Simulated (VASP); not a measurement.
# Sb in VASP: notebook

One sheet, Sb, is run at these levels: PBE+D3(BJ); tasks: single point.

Program: VASP 6.6.1. These are calculated values, not measurements. Logs are shortened: lines on timing, memory, paths and dates and some standing lists are left out, and cuts for length are marked.

### 1 The sheet as given

The cell holds a sheet with vacuum, 2 atoms: a = 3.231 Å, b = 3.110 Å, c = 31.360 Å, α = 90.00°, β = 90.00°, γ = 90.00°.

The cell was built by a generator and needn't be a form met in nature.

### 2 Single point, PBE+D3(BJ)

File INCAR:

```
SYSTEM = Sb
  ALGO = Fast
  DIPOL = 0.5 0.5 0.287
  EDIFF = 1E-6
  ENCUT = 520
  GGA = PE
  IDIPOL = 3
  ISIF = 2
  ISMEAR = 0
  IVDW = 12
  LASPH = .True.
  LCHARG = .False.
  LDIPOL = .True.
  LREAL = .False.
  LWAVE = .False.
  NBANDS = 12
  NELM = 100
  PREC = Accurate
  SIGMA = 0.1
```

File KPOINTS:

```
k-points
0
Gamma
  18 18 1
  0 0 0
```

File POSCAR:

```
Sb
1.0
    3.2305624988      0.0000000000      0.0000000000
    0.0000000000      3.1097966060      0.0000000000
    0.0000000000      0.0000000000     31.3600000000
Sb
2
Direct
    0.0000000000      0.0000000000      0.2463778458
    0.5000000000      0.0000000000      0.3276017461
```

Potentials or basis: VASP PAW PBE potentials, release 64 (Sb).

Run with:

```sh
> cat potpaw_PBE.64/Sb/POTCAR > POTCAR
> mpirun -np 1 vasp_std > vasp.out
```

OUTCAR:

```text
SYSTEM = Sb
   EDIFF = 1E-6
   ENCUT = 520
   GGA = PE
   ISIF = 2
   ISMEAR = 0
   IVDW = 12
   LASPH = .True.
   LREAL = .False.
   NELM = 100
   PREC = Accurate
 IVDW          = 12

 ion  position               nearest neighbor table
   1  0.000  0.000  0.246-   2 3.02   2 3.02
   2  0.500  0.000  0.328-   1 3.02   1 3.02

  LATTYP: Found a simple orthorhombic cell.
 ALAT       =     3.1097966060
 B/A-ratio  =     1.0388340165
 C/A-ratio  =    10.0842607968

  Lattice vectors:

 A1 = (   0.0000000000,  -3.1097966060,   0.0000000000)
 A2 = (   3.2305624988,   0.0000000000,   0.0000000000)
 A3 = (   0.0000000000,   0.0000000000,  31.3600000000)

Analysis of symmetry for initial positions (statically):
=====================================================================
 Subroutine PRICEL returns:
 Original cell was already a primitive cell.

 Routine SETGRP: Setting up the symmetry group for a
 simple orthorhombic supercell.

 Subroutine GETGRP returns: Found  8 space group operations
 (whereof  4 operations were pure point group operations)
 out of a pool of  8 trial point group operations.

The static configuration has the point symmetry C_2v.
 The point group associated with its full space group is D_2h.

Analysis of symmetry for dynamics (positions and initial velocities):
=====================================================================
 Subroutine PRICEL returns:
 Original cell was already a primitive cell.

 Routine SETGRP: Setting up the symmetry group for a
 simple orthorhombic supercell.

 Subroutine GETGRP returns: Found  8 space group operations
 (whereof  4 operations were pure point group operations)
 out of a pool of  8 trial point group operations.

The dynamic configuration has the point symmetry C_2v.
 The point group associated with its full space group is D_2h.

 Subroutine INISYM returns: Found  8 space group operations
 (whereof  4 operations are pure point group operations),
 and found     1 'primitive' translations

----------------------------------------------------------------------------------------

                                     Primitive cell

  volume of cell :     315.0549

  direct lattice vectors                    reciprocal lattice vectors
     3.230562499  0.000000000  0.000000000     0.309543617  0.000000000  0.000000000
     0.000000000  3.109796606  0.000000000     0.000000000  0.321564439  0.000000000
     0.000000000  0.000000000 31.360000000     0.000000000  0.000000000  0.031887755

  length of vectors
     3.230562499  3.109796606 31.360000000     0.309543617  0.321564439  0.031887755
[... 102 lines left out ...]
  volume/ion in A,a.u.               =     157.53      1063.05
  Fermi-wavevector in a.u.,A,eV,Ry     =   0.518338  0.979516  3.655531  0.268674
  Thomas-Fermi vector in A             =   1.535183
   LORBIT       =      0    0 simple, 1 ext, 2 COOP (PROOUT), +10 PAW based schemes
   GGA     = PE    functional components
   LHFCALC =     F    Hartree Fock is set to
   AEXX    =    0.0000 exact exchange contribution
   IVDW    =    12    specifies the selected vdW correction
   LEPSILON=     F    determine dielectric tensor
   LRPA    =     F    only Hartree local field effects (RPA)
 non-spin polarized calculation
 RMM-DIIS sequential band-by-band and
 Gauss-broadening in eV      SIGMA  =   0.10
  energy-cutoff  :      520.00
  volume of cell :      315.05
 maximum number of plane-waves:      8578
   NGX = 13   NGY = 11   NGZ =117

 number of electron      10.0000000 magnetization

 dipolmoment           0.000000      0.000000     -0.000011 electrons x Angstroem

 number of electron       9.9999999 magnetization

 dipolmoment           0.000000      0.000000      0.000005 electrons x Angstroem

 Free energy of the ion-electron system (eV)
  ---------------------------------------------------
  ext. energy  EPLUGINS =         0.00000000
  ---------------------------------------------------
  free energy    TOTEN  =        -7.74136587 eV

  energy without entropy =       -7.73524493  energy(sigma->0) =       -7.73830540

 E-fermi :  -1.6815     XC(G=0):  -2.2171

 val. band max:       -1.6931641605   @ k =   0.1111   0.1111   0.0000
 cond. band min:      -1.6535657408   @ k =   0.1111   0.1667   0.0000
 fundamental gap:      0.0395984198
 Fermi energy:        -1.6815181155

 k-point     1 :       0.0000    0.0000    0.0000
  band No.  band energies     occupation
      1     -14.2867      2.00000
      2     -11.7285      2.00000
      3      -5.7398      2.00000
      4      -1.2197      0.00000
      5       0.1300      0.00000
      6       1.3804      0.00000
      7       1.5910      0.00000
      8       2.0543      0.00000
      9       2.1552      0.00000
     10       2.5150      0.00000
     11       2.5975      0.00000
     12       2.8737      0.00000
[... 331 lines left out ...]
 k-point    24 :       0.1667    0.1111    0.0000
  band No.  band energies     occupation
      1     -13.7186      2.00000
      2     -11.2319      2.00000
      3      -5.2102      2.00000
      4      -2.7905      2.00000
      5      -0.5036      0.00000
      6      -0.2579      0.00000
      7       0.1202      0.00000
      8       2.0300      0.00000
      9       2.1968      0.00000
     10       2.6264      0.00000
     11       2.7481      0.00000
     12       3.1663      0.00000

 [... further k-points ...]

------------------------ aborting loop because EDIFF is reached ----------------------------------------

 vacuum level on the upper side and lower side of the slab       (xc-potential included)        -0.007        -0.007

 Edisp (eV)   -0.63084

 E8    (eV) :    -0.3113

  FORCE on cell =-STRESS in cart. coord.  units (eV):
  Direction    XX          YY          ZZ          XY          YZ          ZX
  --------------------------------------------------------------------------------------
  -------------------------------------------------------------------------------------
  Total      -0.00554    -0.00815     0.03470     0.00000     0.00000     0.00000
  in kB      -0.02818    -0.04144     0.17647     0.00000     0.00000     0.00000
  external pressure =        0.04 kB  Pullay stress =        0.00 kB

 VOLUME and BASIS-vectors are now :
 -----------------------------------------------------------------------------
  energy-cutoff  :      520.00
  volume of cell :      315.05
      direct lattice vectors                 reciprocal lattice vectors
     3.230562499  0.000000000  0.000000000     0.309543617  0.000000000  0.000000000
     0.000000000  3.109796606  0.000000000     0.000000000  0.321564439  0.000000000
     0.000000000  0.000000000 31.360000000     0.000000000  0.000000000  0.031887755

 POSITION                                       TOTAL-FORCE (eV/Angst)
 -----------------------------------------------------------------------------------
      0.00000      0.00000      7.72641         0.000000      0.000000     -0.014724
      1.61528      0.00000     10.27359         0.000000      0.000000      0.014724
 -----------------------------------------------------------------------------------
    total drift:                               -0.000000      0.000000      0.000027

  FREE ENERGIE OF THE ION-ELECTRON SYSTEM (eV)
  ---------------------------------------------------
  free  energy   TOTEN  =        -8.3722064347 eV

  energy  without entropy=       -8.3660854903  energy(sigma->0) =       -8.36914596

 vacuum level on the upper side and lower side of the slab         2.107         2.107
```

OSZICAR:

```text
N       E                     dE             d eps       ncg     rms          rms(c)
DAV:   1     0.578667662950E+02    0.57867E+02   -0.26876E+03  2400   0.528E+02
DAV:   2    -0.332461838526E+01   -0.61191E+02   -0.50906E+02  3756   0.844E+01
DAV:   3    -0.768829337359E+01   -0.43637E+01   -0.43353E+01  3264   0.304E+01
[... 12 lines left out ...]
RMM:  16    -0.774135330646E+01   -0.13071E-04   -0.11826E-06  2785   0.432E-03    0.353E-04
RMM:  17    -0.774136211408E+01   -0.88076E-05   -0.47477E-07  2606   0.274E-03    0.198E-04
RMM:  18    -0.774136383589E+01   -0.17218E-05   -0.12949E-07  2293   0.166E-03    0.107E-04
RMM:  19    -0.774136558145E+01   -0.17456E-05   -0.44260E-08  2188   0.125E-03    0.879E-05
RMM:  20    -0.774136587234E+01   -0.29089E-06   -0.69279E-09  1766   0.103E-03
   1 F= -.83722064E+01 E0= -.83691460E+01  d E =-.612094E-02
```

stdout:

```text
POSCAR found type information on POSCAR Sb
 POSCAR found :  1 types and       2 ions
 scaLAPACK will be used
 LDA part: xc-table for (Slater+PW92), standard interpolation
 POSCAR, INCAR and KPOINTS ok, starting setup
 FFT: planning ... GRIDC
 FFT: planning ... GRID_SOFT
 FFT: planning ... GRID
 WAVECAR not read
 entering main loop
```

Run time: 5.5 min. Hardware: 1 thread of AMD EPYC 9R45 (Zen 5), shared host; peak memory 0.56 GiB.

What came out:

| Property | Result |
| --- | --- |
| Free energy | -8.3722 eV |
| Largest force | 0.015 eV/Å |
| Band gap on the k mesh | none (metal or under the smearing width) |
| Dispersion energy per atom | -0.315 eV |

Forces on the atoms (eV/Å):
```
Sb   0.000  0.000 -0.015
Sb   0.000  0.000  0.015
```

Levels at points of the mesh, in eV from the Fermi level:
```csv
k point,band 2,band 3,band 4,band 5,band 6,band 7,band 8,band 9
"(0.00, 0.00, 0.00)",-10.05,-4.06,0.46,1.81,3.06,3.27,3.74,3.84
"(0.50, 0.00, 0.00)",-9.49,-4.83,-4.83,-0.28,-0.28,5.20,5.20,5.67
"(0.00, 0.50, 0.00)",-7.50,-5.64,-3.64,-1.95,3.12,3.47,3.70,5.87
"(0.50, 0.50, 0.00)",-6.97,-3.09,-3.09,-2.75,-2.75,1.83,1.83,2.97
```

The run has no spin-orbit coupling, so splittings on Sb are missing.

### 3 Single point, PBE+D3(BJ)

This run uses another cell than the first one, of 155.17 Å³/atom, 0.985 times its volume.

File INCAR:

```
ALGO = Fast ; DIPOL = 0.5 0.5 0.287
EDIFF = 1E-6 ; ENCUT = 520
GGA = PE ; IDIPOL = 3
ISIF = 2 ; ISMEAR = 0
IVDW = 12 ; LASPH = True
LCHARG = False ; LDIPOL = True
LREAL = False ; LWAVE = False
NBANDS = 12 ; NELM = 100
PREC = Accurate ; SIGMA = 0.1
```

File KPOINTS:

```
k-points
0
Gamma
  18 18 1
```

File POSCAR:

```
Sb
1.0
    3.2627654454      0.0000000000      0.0000000000
    0.0000000000      3.0329469345      0.0000000000
    0.0000000000      0.0000000000     31.3600000000
Sb
2
Direct
    0.0000000000      0.0000000000      0.2448634425
    0.5000000000      0.0000000000      0.3291161494
```

Potentials or basis: VASP PAW PBE potentials, release 64 (Sb).

Run with:

```sh
> cat potpaw_PBE.64/Sb/POTCAR > POTCAR
> mpirun -np 1 vasp_std > vasp.out
```

Run time: 5.5 min. Hardware: 1 thread of AMD EPYC 9R45 (Zen 5), shared host; peak memory 0.55 GiB.

The run converged. Its results:

```
Free energy                : -8.3415 eV
Largest force              : 0.360 eV/Å
Band gap on the k mesh     : none (metal or under the smearing width)
Dispersion energy per atom : -0.317 eV
```

Forces in eV/Å, atoms in the order of the input:
```
Sb   0.000  0.000  0.360
Sb   0.000  0.000 -0.360
```

Levels at points of the mesh, in eV from the Fermi level:
```tsv
k point	band 1	band 2	band 3	band 4	band 5	band 6	band 7	band 8	band 9	band 10
(0.00, 0.00, 0.00)	-12.48	-10.28	-4.12	0.13	1.69	3.23	3.70	3.75	3.85	3.87
(0.50, 0.00, 0.00)	-9.60	-9.60	-4.85	-4.85	-0.53	-0.53	5.00	5.00	6.30	6.30
(0.00, 0.50, 0.00)	-9.81	-7.39	-5.65	-3.91	-1.76	2.97	3.43	3.86	5.88	6.03
(0.50, 0.50, 0.00)	-6.70	-6.70	-3.31	-3.31	-2.53	-2.53	1.83	1.83	2.95	2.95
```

### 4 Single point, PBE+D3(BJ)

This run uses another cell than the first one, of 155.17 Å³/atom, 0.985 times its volume.

File INCAR:

```
SYSTEM = Sb
PREC     = Accurate       ! precision mode
ENCUT    = 520            ! plane-wave cutoff, eV
EDIFF    = 1E-6           ! SCF threshold, eV
ISMEAR   = 0              ! smearing method
SIGMA    = 0.1            ! smearing width, eV
LREAL    = .False.        ! projectors in reciprocal space
LASPH    = .True.         ! aspherical terms in the spheres
NELM     = 80             ! most SCF steps
ALGO     = Normal         ! electronic algorithm
ISIF     = 2              ! what is computed and relaxed
LWAVE    = .False.        ! write WAVECAR
LCHARG   = .False.        ! write CHGCAR
LDIPOL   = .True.       
IDIPOL   = 3            
DIPOL    = 0.5 0.5 0.287
GGA      = PE             ! functional
IVDW     = 12             ! dispersion correction
NBANDS   = 12             ! bands
```

File KPOINTS:

```
Automatic mesh
0
Gamma
  6 6 1
  0 0 0
```

POSCAR is that of step 3.

Run with:

```sh
> cat potpaw_PBE.64/Sb/POTCAR > POTCAR
> mpirun -np 1 vasp_std > vasp.out
```

Wall time 45 s (1 thread of AMD EPYC 9R45 (Zen 5), shared host); peak memory 0.35 GiB.

It converged, with:

```yaml
Free_energy: -8.3894 eV
Largest_force: 0.031 eV/Å
Band_gap_on_the_k_mesh: none (metal or under the smearing width)
Dispersion_energy_per_atom: -0.317 eV
```

Forces on the atoms (eV/Å):
```
Sb   0.000  0.000 -0.031
Sb   0.000  0.000  0.031
```

Levels at points of the mesh, in eV from the Fermi level:
| k point | band 2 | band 3 | band 4 | band 5 | band 6 | band 7 | band 8 | band 9 |
| --- | --- | --- | --- | --- | --- | --- | --- | --- |
| (0.00, 0.00, 0.00) | -10.20 | -4.05 | 0.21 | 1.73 | 3.34 | 3.80 | 3.81 | 3.93 |
| (0.50, 0.00, 0.00) | -9.54 | -4.81 | -4.81 | -0.46 | -0.46 | 5.09 | 5.09 | 6.37 |
| (0.00, 0.50, 0.00) | -7.32 | -5.58 | -3.82 | -1.69 | 3.04 | 3.51 | 3.89 | 5.98 |
| (0.50, 0.50, 0.00) | -6.65 | -3.22 | -3.22 | -2.49 | -2.49 | 1.89 | 1.89 | 3.01 |

Spin-orbit coupling is left out, which matters for the levels of Sb.

### 5 Single point, PBE+D3(BJ)

This run uses another cell than the first one, of 89.79 Å³/atom, 0.570 times its volume.

File INCAR:

```
SYSTEM = Sb
  PREC = Accurate
  ENCUT = 520
  EDIFF = 1E-6
  ISMEAR = 0
  SIGMA = 0.1
  LREAL = .FALSE.
  LASPH = .TRUE.
  NELM = 60
  ALGO = Normal
  ISIF = 2
  LWAVE = .FALSE.
  LCHARG = .FALSE.
  LDIPOL = .TRUE.
  IDIPOL = 3
  DIPOL = 0.5 0.5 0.500
  GGA = PE
  IVDW = 12
  NBANDS = 12
```

File KPOINTS:

```
Automatic mesh
0
G
  6 6 1
  0 0 0
```

File POSCAR:

```
Sb
1.0
    3.1585604600      0.0000000000      0.0000000000
    0.0000000000      3.1585604600      0.0000000000
    0.0000000000      0.0000000000     18.0000000000
Sb
2
Direct
    0.0000000000      0.0000000000      0.3950000000
    0.5000000000      0.0000000000      0.6050000000
```

Run with:

```sh
> cat potpaw_PBE.64/Sb/POTCAR > POTCAR
> mpirun -np 1 vasp_std > vasp.out
```

Run time: 22 s. Hardware: 1 thread of AMD EPYC 9R45 (Zen 5), shared host; peak memory 0.23 GiB.

The run converged. Its results:

```yaml
Free_energy: -7.8038 eV
Largest_force: 0.512 eV/Å
Band_gap_on_the_k_mesh: none (metal or under the smearing width)
Dispersion_energy_per_atom: -0.264 eV
```

Forces in eV/Å, atoms in the order of the input:
```
Sb   0.000  0.000  0.512
Sb   0.000  0.000 -0.512
```

Levels at points of the mesh, in eV from the Fermi level:
```csv
k point,band 1,band 2,band 3,band 4,band 5,band 6,band 7,band 8,band 9,band 10
"(0.00, 0.00, 0.00)",-10.67,-10.30,-2.94,-1.11,3.63,4.29,4.30,4.36,4.61,4.61
"(0.50, 0.00, 0.00)",-8.19,-8.19,-3.90,-3.90,-0.04,-0.04,4.85,4.85,6.30,6.30
"(0.00, 0.50, 0.00)",-8.39,-8.02,-4.04,-3.67,-0.81,0.96,3.84,5.64,6.13,6.44
"(0.50, 0.50, 0.00)",-5.74,-5.74,-2.03,-2.03,-1.99,-1.99,1.94,1.94,3.86,3.86
```

The run has no spin-orbit coupling, so splittings on Sb are missing.

(Part 1 of 2 ends here.)
